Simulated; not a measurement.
Molecular dynamics on a 2×2×1 supercell (16 atoms) of InGaN2 (ordering on wurtzite), relaxed with r2SCAN. Forces come from PBE in a plane-wave code: constant energy and volume (NVE), velocities drawn at 200 K, steps of 3 fs. Computed, non-magnetic; the trajectory is short and the cell small, so nothing here is a converged average. The structure comes from a prototype and may be hypothetical.

```yaml
crystal:
  lattice:
    - [6.7187717694, 1.0e-10, 0.0]
    - [-3.3593858847, 5.8186270345, 0.0]
    - [0.0, 0.0, 5.5048038382]
  atoms:
    - { symbol: Ga, position: [0.1666666667, 0.3333333333, 0.0024208227] }
    - { symbol: In, position: [0.3333333333, 0.1666666667, 0.5002698725] }
    - { symbol: "N", position: [0.1666666667, 0.3333333333, 0.3516954192] }
    - { symbol: "N", position: [0.3333333333, 0.1666666667, 0.8956138856] }
    - { symbol: Ga, position: [0.1666666667, 0.8333333333, 0.0024208227] }
    - { symbol: In, position: [0.3333333333, 0.6666666667, 0.5002698725] }
    - { symbol: "N", position: [0.1666666667, 0.8333333333, 0.3516954192] }
    - { symbol: "N", position: [0.3333333333, 0.6666666667, 0.8956138856] }
    - { symbol: Ga, position: [0.6666666667, 0.3333333333, 0.0024208227] }
    - { symbol: In, position: [0.8333333333, 0.1666666667, 0.5002698725] }
    - { symbol: "N", position: [0.6666666667, 0.3333333333, 0.3516954192] }
    - { symbol: "N", position: [0.8333333333, 0.1666666667, 0.8956138856] }
    - { symbol: Ga, position: [0.6666666667, 0.8333333333, 0.0024208227] }
    - { symbol: In, position: [0.8333333333, 0.6666666667, 0.5002698725] }
    - { symbol: "N", position: [0.6666666667, 0.8333333333, 0.3516954192] }
    - { symbol: "N", position: [0.8333333333, 0.6666666667, 0.8956138856] }
kpoints:
  mp_grid: { grid: [3, 3, 2] }
hamiltonian:
  xc: pbe
scf:
  occupations: { method: fermi_dirac, width: 0.02 }
md:
  ensemble: nve
  temperature: 200
  timestep: 3.0
  n_steps: 30
  initial_velocities: maxwell_boltzmann
  seed: 7667
```

Run as `dft run input.yaml --threads 4 --pin off --max-ram 3686MiB --backend cpu --events-out ev --progress --plain --runs-dir out`.

Task: What wall time did it need on 4 threads of Arm Neoverse V1, with other jobs on the host, and how much host memory at the peak?

Result: About 2.2 min, with a peak of 0.82 GiB.

| step | t (fs) | T (K) | free energy F from step 0 (meV/atom) | kinetic energy (meV/atom) | largest force (eV/Å) |
| --- | --- | --- | --- | --- | --- |
| 0 | 0 | 200 | 0.0 | 24.2 | 0.11 |
| 1 | 3 | 190 | 1.3 | 23.0 | 0.35 |
| 2 | 6 | 163 | 4.6 | 19.7 | 0.61 |
| 3 | 9 | 128 | 9.0 | 15.5 | 0.85 |
| 4 | 12 | 96 | 12.9 | 11.6 | 0.98 |
| 5 | 15 | 77 | 15.1 | 9.4 | 1.00 |
| 6 | 18 | 75 | 15.4 | 9.1 | 1.01 |
| 7 | 21 | 86 | 14.0 | 10.4 | 0.95 |
| 8 | 24 | 102 | 12.0 | 12.4 | 0.97 |
| 9 | 27 | 115 | 10.4 | 14.0 | 0.96 |
| 10 | 30 | 119 | 9.9 | 14.4 | 0.95 |
| 11 | 33 | 110 | 11.0 | 13.3 | 1.01 |
| 12 | 36 | 91 | 13.3 | 11.0 | 1.07 |
| 13 | 39 | 68 | 16.1 | 8.3 | 1.10 |
| 14 | 42 | 50 | 18.4 | 6.1 | 1.09 |
| 15 | 45 | 43 | 19.3 | 5.2 | 1.16 |
| 16 | 48 | 49 | 18.5 | 6.0 | 1.18 |
| 17 | 51 | 67 | 16.3 | 8.2 | 1.15 |
| 18 | 54 | 91 | 13.4 | 11.0 | 1.09 |
| 19 | 57 | 111 | 10.9 | 13.5 | 0.98 |
| 20 | 60 | 123 | 9.4 | 14.9 | 0.84 |
| 21 | 63 | 125 | 9.2 | 15.2 | 0.71 |
| 22 | 66 | 118 | 10.0 | 14.3 | 0.73 |
| 23 | 69 | 107 | 11.5 | 12.9 | 0.79 |
| 24 | 72 | 95 | 13.0 | 11.5 | 0.92 |
| 25 | 75 | 86 | 14.0 | 10.4 | 1.03 |
| 26 | 78 | 82 | 14.6 | 9.9 | 1.11 |
| 27 | 81 | 82 | 14.5 | 9.9 | 1.14 |
| 28 | 84 | 85 | 14.1 | 10.3 | 1.11 |
| 29 | 87 | 90 | 13.5 | 10.9 | 1.05 |
| 30 | 90 | 94 | 13.0 | 11.4 | 1.08 |

The temperature starts at 200 K, is lowest at step 15 (43 K, 45 fs) and ends at 94 K. The atoms start on their lattice sites with kinetic energy alone, so much of it first passes into potential energy. The conserved energy stays within 0.29 meV an atom. By the last step the atoms have moved 0.06 Å in the root mean square, the drift of the whole cell taken out, 0.09 Å at most.

Positions (Å) and forces (eV/Å) at step 30:
```
Ga   0.037   2.024   0.004    -0.501  -0.953  -0.019
In   1.606   0.945   2.778     0.182   0.050  -0.371
N   -0.057   1.972   1.925     0.524  -0.039   0.047
N    1.646   0.979   4.940     0.436  -0.048  -0.006
Ga  -1.613   4.832   0.001    -0.844   0.372  -0.067
In   0.013   3.935   2.686    -0.166  -0.549   0.658
N   -1.701   4.802   1.919    -0.214   0.549   0.113
N    0.036   3.903   4.878    -0.095   0.043   0.108
Ga   3.391   1.933   0.044    -0.463   0.071  -0.524
In   5.034   0.974   2.781    -0.112  -0.102  -0.070
N    3.332   1.871   1.936    -0.306   0.168   0.465
N    5.010   0.995   4.929     0.587  -0.242   0.174
Ga   1.677   4.831   0.007     0.645   0.568   0.111
In   3.354   3.821   2.773     0.072  -0.097  -0.010
N    1.708   4.843   1.957     0.317   0.253  -0.536
N    3.386   3.877   4.945    -0.061  -0.043  -0.073
```
